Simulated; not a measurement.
## HfZr₃Te₈: competing structures

Level of theory: DFT PBE, scalar-relativistic, plane waves, PAW. All cells share a 420 eV cutoff and Γ-centred k meshes spaced at most about 0.3 Å⁻¹ (about 0.25 or finer for metals, 2π included). No spin polarisation.

Formation energies are uncorrected and refer to the elements' standard structures at the same level.

All energies are static (0 K, no zero-point motion). Only the structures computed here compete, so a lower one can exist. For metals, differences of a few meV/atom aren't resolved. Weakly bound directions are ill-defined at this level, which has no dispersion term (P-3m1 at 32.3 Å³/atom, C2/m at 32.3 Å³/atom, P2/m), and this can change margins and order among such cells. Spin–orbit coupling, which can matter for Hf and Te, is left out. The reference form of Te is held partly by dispersion forces, which this level lacks.

Invented guesses were relaxed alike, and ends that match in structure were merged. ΔE counts from the first row. Coordination counts Te atoms around Hf and Zr (those within 1.25 times the shortest such distance or 1.15 times the sum of covalent radii, 1.27 where that leaves under three). The ends were matched against large subsets of the Crystallography Open Database and the Materials Project, so a missing match doesn't prove that a structure is unreported.

| # | reached from | type and space group | atoms | Å³/atom | coordination | ΔE (meV/atom) | gap on mesh (eV) | in databases |
| --- | --- | --- | --- | --- | --- | --- | --- | --- |
| 1 | Zr and Hf ordered on cadmium iodide sites | P-3m1 (No. 164) | 12 | 32.3 | Hf 6, Zr 6 | 0 | 0.00 | no match |
| 2 | Zr and Hf ordered on cadmium iodide sites | C2/m (No. 12) | 12 | 32.3 | Hf 6, Zr 6 | 0 | 0.00 | no match |
| 3 | Zr and Hf ordered on cadmium iodide sites | P-3m1 (No. 164) | 12 | 32.3 | Hf 6, Zr 6 | 0 | 0.00 | no match |
| 4 | Zr and Hf ordered on cadmium iodide sites | C2/m (No. 12) | 12 | 32.3 | Hf 6, Zr 6 | 0 | 0.00 | no match |
| 5 | Zr and Hf ordered on cadmium iodide sites | P2/m (No. 10) | 12 | 32.3 | Hf 6, Zr 6 | 0 | 0.00 | no match |

The first two are tied within the noise. The first: Space group P-3m1 (No. 164), trigonal, a = 3.972 Å, c = 28.346 Å. Zr on a site of symmetry 3m has 6 Te at 2.92 Å; Zr on a site of symmetry -3m has 6 Te at 2.92 Å; Hf has 6 Te at 2.90 Å; Te on its first site has 3 Zr at 2.92 Å; around Te on its second site lie 3 Zr at 2.92 Å; 2 more sites not described. Its energy over the elements is −0.88 eV/atom. Whether it is stable depends on the other phases of the system, which aren't compared here. An observed structure of this formula, if there is one, may be missing.

```xyz
12
Lattice="3.9717 0.0000 0.0000 -1.9859 3.4396 0.0000 0.0000 0.0000 28.3463" Properties=species:S:1:pos:R:3 pbc="T T T"
Zr    0.0000    0.0000   21.2956
Zr    0.0000    0.0000    0.0000
Zr    0.0000    0.0000    7.0507
Hf    0.0000    0.0000   14.1731
Te    0.0000    2.2931   23.0966
Te    0.0000    2.2931    1.8017
Te    0.0000    2.2931    8.8535
Te    0.0000    2.2931   15.9475
Te    1.9859    1.1465   26.5446
Te    1.9859    1.1465    5.2496
Te    1.9859    1.1465   12.3988
Te    1.9859    1.1465   19.4928
```

The second: Space group C2/m (No. 12), monoclinic, a = 13.755 Å, b = 7.942 Å, c = 9.876 Å, β = 134.1°. Around Zr on a site of symmetry 2/m lie 6 Te at 2.92 Å; Zr on a site of symmetry -1 is surrounded by 6 Te at 2.92 Å; Hf has 6 Te at 2.90 Å; around Te on a site of symmetry m lie 3 Zr at 2.92 Å; 2 more sites not described. Counting Te atoms around Hf and Zr, the first and the second both have Hf 6, Zr 6. Shaken at random and relaxed again, row 1 came back. Shaken at random and relaxed again, row 2 came back. Shaken at random and relaxed again, row 3 came back. Shaken at random and relaxed again, row 5 came back. Cells without such a test can be saddle points.
